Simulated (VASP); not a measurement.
## VASP inputs for ZrO2 (distorted rutile)

INCAR

```
LCHARG = .FALSE.
EDIFF = 1E-7
ISMEAR = -1
NBANDS = 33
NELM = 120
LWAVE = .FALSE.
LASPH = .TRUE.
ENCUT = 520
LREAL = .FALSE.
NSW = 0
IBRION = -1
SIGMA = 0.02
PREC = Accurate
GGA = PE
ISIF = 2
```

KPOINTS

```
KPOINTS created by Atomic Simulation Environment
0
Gamma
4 4 6
0 0 0
```

POSCAR

```
Zr O
 1.0000000000000000
     5.0058999999999996    0.0113000000000000    0.1799000000000000
     0.0113000000000000    4.8211000000000004    0.0119000000000000
     0.1204000000000000    0.0080000000000000    3.3121999999999998
 Zr  O
   2   4
Cartesian
  0.1346677700000000  4.8189816700000012  3.3238517299999999
  2.5901407399999994  2.3855619400000001  1.7636001599999998
  1.6729245799999999  1.4737217800000002  3.3651951400000000
  1.0591221099999999  3.8288717300000008  1.6954889900000001
  4.0590627699999997  0.9753387500000000  1.8130196699999999
  3.6035615999999999  3.3505195200000002  3.4109248999999999
```

VASP ran with the recommended PBE PAW datasets (48 valence electrons in the cell).

Problem. What does this run give?

Solution. gap between bands v and c on the k mesh 3.16 eV; least direct gap on the k mesh 3.16 eV; pressure -3.4 GPa; largest force 1.54 eV/Å.

Run time: the PBE single point behind this (6 atoms in its input) took 2 min on one MPI rank of Intel Xeon Platinum 8488C. Launch command: `mpirun -np 1 vasp_std`. The host was shared with other jobs, which can slow a run.
